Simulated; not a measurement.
## Is this Ti3Re structure a true minimum?

These are results of DFT PBE, scalar-relativistic, plane waves, PAW, not measurements. Plane waves to 420 eV, a k mesh through Γ of 8×8×8 on the computed 8-atom cell and Gaussian smearing (0.10 eV); no spin polarisation.

The cell below (8 atoms, Pm-3n (No. 223)) is relaxed within its symmetry. It is a trial structure, and others of Ti3Re can lie lower.

```xyz
8
Lattice="5.0509 0.0000 0.0000 0.0000 5.0509 0.0000 0.0000 0.0000 5.0509" Properties=species:S:1:pos:R:3 pbc="T T T"
Ti    0.0000    2.5255    1.2627
Ti    0.0000    2.5255    3.7882
Ti    1.2627    0.0000    2.5255
Ti    3.7882    0.0000    2.5255
Ti    2.5255    3.7882    0.0000
Ti    2.5255    1.2627    0.0000
Re    0.0000    0.0000    0.0000
Re    2.5255    2.5255    2.5255
```

For the test it was strained at random by about 1.5 %, the atoms were moved at random (σ = 0.10 Å), and all was relaxed without symmetry on a coarse k mesh with 0.1 eV smearing.

For metals, differences of a few meV/atom aren't resolved. Spin–orbit coupling is left out.

Problem. Is the structure stable against such a distortion?

Solution. It doesn't return. The energy falls by 26 meV/atom on that mesh, the volume changes by +0.7 %, and the end has space group P-1 (No. 2) at a loose tolerance.

Cost: 3 runs of about 8.3 core-minutes in all, on Intel Xeon 6975P-C (Granite Rapids) (shared hosts).